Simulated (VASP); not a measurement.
The system is VS2.

```
V S
1.0
     3.46416    0.00000    0.00000
    -1.73208    3.00005    0.00000
     0.00000    0.00000    5.58840
V S
1 2
Direct
  0.00000 0.00000 0.00000
  0.33333 0.66667 0.25200
  0.66667 0.33333 0.74800
```

The cell was built by a generator and isn't the measured one.

- Program: VASP 6.6.1
- Task: relaxation of cell and atoms
- Functional: BLYP
- Potentials or basis: VASP PAW PBE potentials, release 64 (V_sv, S)
- Cutoff: 600 eV
- k mesh: 7 × 7 × 4
- Occupations: fermi-dirac, width 0.05 eV
- Spin: collinear spin, ferromagnetic start
- Starting moments: [2.0, 0.0, 0.0] μB

At the start: pressure -3.5 GPa; volume 19.36 Å³/atom.

Task: Where does the relaxation end?

Result: Over 19 steps the energy falls by 60.5 meV/atom and the volume is 22.38 Å³/atom (+15.6 %); space group P-3m1 (No. 164, to 0.05 Å); moment 0.72 μB per cell.

Step by step:
```tsv
step	energy change (eV)	largest force (eV/Å)	pressure (GPa)	volume (Å³)
1	0.0000	0.5538	-3.49	58.08
2	-0.0413	0.2788	3.46	54.59
3	-0.0493	0.0137	1.33	55.57
4	-0.0802	0.0738	0.90	55.80
5	-0.1192	0.4309	0.06	56.30
6	-0.1202	0.3470	0.11	56.23
7	-0.1204	0.3694	0.08	56.25
8	-0.1347	0.1252	1.39	56.54
9	-0.1380	0.0476	2.33	56.72
10	-0.1451	0.0315	1.98	57.33
11	-0.1611	0.0118	1.08	59.15
12	-0.1751	0.0854	-0.41	62.87
13	-0.1757	0.0969	-0.58	63.50
14	-0.1758	0.1097	-0.76	64.13
15	-0.1785	0.0004	-0.23	64.69
16	-0.1790	0.0869	0.21	65.12
17	-0.1804	0.0567	0.14	65.76
18	-0.1814	0.0159	0.09	66.69
19	-0.1816	0.0035	0.06	67.15
```

Final structure:
```cif
data_structure
_symmetry_space_group_name_H-M 'P 1'
_symmetry_Int_Tables_number 1
_cell_length_a 3.2957
_cell_length_b 3.2957
_cell_length_c 7.1391
_cell_angle_alpha 90.000
_cell_angle_beta 90.000
_cell_angle_gamma 120.000
_cell_volume 67.15
loop_
_atom_site_label
_atom_site_type_symbol
_atom_site_fract_x
_atom_site_fract_y
_atom_site_fract_z
_atom_site_occupancy
V1 V 0.00000 0.00000 0.00000 1
S1 S 0.33333 0.66667 0.20338 1
S2 S 0.66667 0.33333 0.79662 1
```

Caveat: the volume moved by over 15 % at a fixed basis, so the end points are rough; the PAW data sets were made with another functional, which shifts forces and pressure a little; this functional lacks dispersion, which binds the layers, so the pressure and a relaxed spacing across them are unreliable, and here the layers came unbound.

Run time: the BLYP cell relaxation behind this (3 atoms in its input) needed 15 min of wall time on one MPI rank of Intel Xeon Platinum 8488C (Sapphire Rapids). The command was `mpirun -np 1 vasp_std > vasp.out`. The host was shared with other jobs.
